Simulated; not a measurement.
VSe2, before and after

The guess for VSe2 was made by a generator: species swapped into a sheet modelled on a layer of TiSe2, with V on the Ti sites. Its size is a rough estimate.

Only a and b repeat, and vacuum parts the sheet from its images along c. Symmetry isn't written into the files.

start.cif

```cif
data_structure
_symmetry_space_group_name_H-M 'P 1'
_symmetry_Int_Tables_number 1
_cell_length_a 3.4476
_cell_length_b 3.4476
_cell_length_c 17.0000
_cell_angle_alpha 90.000
_cell_angle_beta 90.000
_cell_angle_gamma 120.000
_cell_volume 174.99
loop_
_atom_site_label
_atom_site_type_symbol
_atom_site_fract_x
_atom_site_fract_y
_atom_site_fract_z
_atom_site_occupancy
V1 V 0.00000 0.00000 0.50000 1
Se1 Se 0.33333 0.66667 0.58788 1
Se2 Se 0.66667 0.33333 0.41212 1
```

Method: DFT PBE, scalar-relativistic, plane waves, PAW. Cutoff 420 eV, Gaussian smearing, Γ-centred meshes. In-plane cell and atoms relax first on a coarse mesh and then on a finer one. In metals the finer mesh still leaves noise of several meV/atom or more. The steps can't lower the symmetry of their start. Collinear spin, starting moments V 2.0 μB.

end.cif

```cif
data_structure
_symmetry_space_group_name_H-M 'P 1'
_symmetry_Int_Tables_number 1
_cell_length_a 3.3408
_cell_length_b 3.3408
_cell_length_c 29.7757
_cell_angle_alpha 90.000
_cell_angle_beta 90.000
_cell_angle_gamma 120.000
_cell_volume 287.81
loop_
_atom_site_label
_atom_site_type_symbol
_atom_site_fract_x
_atom_site_fract_y
_atom_site_fract_z
_atom_site_occupancy
V1 V 0.00000 0.00000 0.28547 1
Se1 Se 0.33333 0.66667 0.33845 1
Se2 Se 0.66667 0.33333 0.23249 1
```

The symmetry stays p-3m1 (No. 72). The area per atom shrinks by 6.1 %, from 3.4 to 3.2 Å². The shortest distance stays 2.49 Å (V–Se). The program sets the height of the box itself, so the height of the cell differs between start and end.

```json
{"Layer group": "p-3m1 (No. 72)", "In-plane cell": "a = 3.341 Å, b = 3.341 Å, γ = 120.0°", "Area per atom": "3.22 Å²", "Thickness between the outermost nuclei": "3.16 Å", "Formation energy": "−0.70 eV/atom", "Gap on the 18×18×1 mesh of the 3-atom cell": "0 eV (a metal)", "Net moment per atom": "0.20 μB", "Moment by site": "V 0.6 μB"}
```

Formation energies are uncorrected and refer to the elements' standard structures at the same level. A negative formation energy is needed for stability but isn't enough: competing phases decide.

The last run used collinear spin and Gaussian smearing of 0.10 eV. No Hubbard U is applied to the 3d shell of V. The reference form of Se is held partly by dispersion forces, which this level lacks. Another magnetic order may lie lower. A structure relaxed within its symmetry needn't be a true minimum. In all, the 3 runs took 5.8 min on 1 thread of Intel(R) Xeon(R) Processor @ 2.70GHz, on a shared host. Site moments count only spheres around the atoms; the net moment includes the space between them.
